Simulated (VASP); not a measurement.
# Settings for BN: charged layer

BN, sheet, 2 atoms in the cell. PBE; PAW potentials B, N (PBE set). VASP 6.6.1.

Wanted: energies over the neutral cell within 0.003 eV.

Starting cell: layer relaxed first with the same functional; Charge step (e per cell): 0.1.

POSCAR of the starting run:
```
BN
1.0
    2.5126268832      0.0000000000      0.0000000000
    3.7689403249      2.1759987111      0.0000000000
    0.0000000000      0.0000000000     14.0001331108
B N
1 1
Direct
    0.0000000000      0.0000000000      0.4999952461
    1.0000000000      0.6666666667      0.5000047539
```

The series start from vacuum (Å): 14; truncation: LCOARSEN F, default padding; k spacing (1/Å): 0.2; Cutoff ENCUT (eV): 525; PREC: Accurate; ALGO: Normal. Each series keeps the choices made before it, and each single choice may use up half of a tolerance. Times cover all steps of a run.

## Vacuum (Å)

| Vacuum (Å) | Energies over the neutral cell, largest deviation (eV) | Time (s) |
|---|---|---|
| 8 | 0.0004 | 60 |
| 11 | 0.0000 | 95 |
| 14 | 0.0000 | 135 |
| 18 (reference) | 0.0000 | 175 |

Chosen: 8, the loosest value from which every tighter one stays within half of the tolerance.

## Truncation

| Truncation | Energies over the neutral cell, largest deviation (eV) | Time (s) |
|---|---|---|
| LCOARSEN F, default padding | 0.0000 | 60 |
| LCOARSEN T | 0.0000 | 69 |
| IPAD 1, FACTOR 0.5 | 0.0021 | 71 |

Chosen: LCOARSEN F, default padding; no other choice that stays within half of the tolerance saves 30 % of the time.

## k spacing (1/Å)

| k spacing (1/Å) | Energies over the neutral cell, largest deviation (eV) | Time (s) |
|---|---|---|
| 0.5 | 0.0089 | 23 |
| 0.3 | 0.0014 | 40 |
| 0.2 | 0.0003 | 60 |
| 0.1 (reference) | 0.0000 | 238 |

Chosen: 0.3.

## Cutoff ENCUT (eV)

| Cutoff ENCUT (eV) | Energies over the neutral cell, largest deviation (eV) |
|---|---|
| 400 | 0.0001 |
| 460 | 0.0001 |
| 525 | 0.0001 |
| 725 (reference) | 0.0000 |

Chosen: 400.

## PREC

| PREC | Energies over the neutral cell, largest deviation (eV) | Time (s) |
|---|---|---|
| Accurate | 0.0000 | 21 |
| Normal | 0.0000 | 12 |

Chosen: Normal, the fastest of those that stay within half of the tolerance.

## ALGO

| ALGO | Energies over the neutral cell, largest deviation (eV) | Time (s) |
|---|---|---|
| Normal | 0.0000 | 12 |
| Fast | 0.0000 | 12 |

Chosen: Normal.

## All choices together

| Input | Energies over the neutral cell, largest deviation (eV) | Time (s) |
|---|---|---|
| uniform background, no truncation (naive) | 0.0437 | 126 |
| chosen settings | 0.0010 | 12 |
| reference settings throughout | 0.0000 | 979 |

The tolerance is met.

Values of the reference run: Energies over the neutral cell: 0.5079, 0.2724, 0 eV over the neutral cell.

## The input

INCAR.step1:
```
PREC = Normal
ENCUT = 400
EDIFF = 1E-6
ISMEAR = 0
SIGMA = 0.05
LREAL = F
LASPH = T
ALGO = Normal
NELM = 150
LWAVE = F
LCHARG = F
GGA = PE
KPAR = 4
KERNEL_TRUNCATION/LTRUNCATE = T
KERNEL_TRUNCATION/IDIMENSIONALITY = 2
KERNEL_TRUNCATION/ISURFACE = 3
KERNEL_TRUNCATION/LCOARSEN = F
```

INCAR.step2, as INCAR.step1 but for:
```
+ NELECT = 7.9
```

INCAR.step3 changes the same tag again: NELECT = 7.95.

KPOINTS:
```
Automatic mesh
0
Gamma
  17 10 1
  0 0 0
```

POSCAR:
```
BN
1.0
    2.5126268832      0.0000000000      0.0000000000
    3.7689403249      2.1759987111      0.0000000000
    0.0000000000      0.0000000000      8.0001331108
B N
1 1
Direct
    0.0000000000      0.0000000000      0.4999916807
    1.0000000000      0.6666666667      0.5000083193
```

Commands (each step's output is kept before the next begins):
```
cat potpaw_PBE.64/B/POTCAR potpaw_PBE.64/N/POTCAR > POTCAR
cp INCAR.step1 INCAR
mpirun -np 4 vasp_std > vasp.out
rm WAVECAR CHG
cp INCAR.step2 INCAR
mpirun -np 4 vasp_std > vasp.out
rm WAVECAR CHG
cp INCAR.step3 INCAR
mpirun -np 4 vasp_std > vasp.out
```

Limits: An infinite charged layer has no vacuum level far away: the truncated interaction sets the zero in the layer itself, so the energy per hole falls with the charge and equals the ionisation potential only at small charge.

The chosen input took VASP 6.6.1 12 s on 4 cores (AMD EPYC 9R45 (Zen 5)), a shared host.

## An input that fails: truncation along an axis in the plane

It runs to its end, but against the unchanged starting input it is off by 0.5882 eV in the energies over the neutral cell.

Changes against the starting input:
```
(all steps)
- KERNEL_TRUNCATION/ISURFACE = 3
+ KERNEL_TRUNCATION/ISURFACE = 1
```
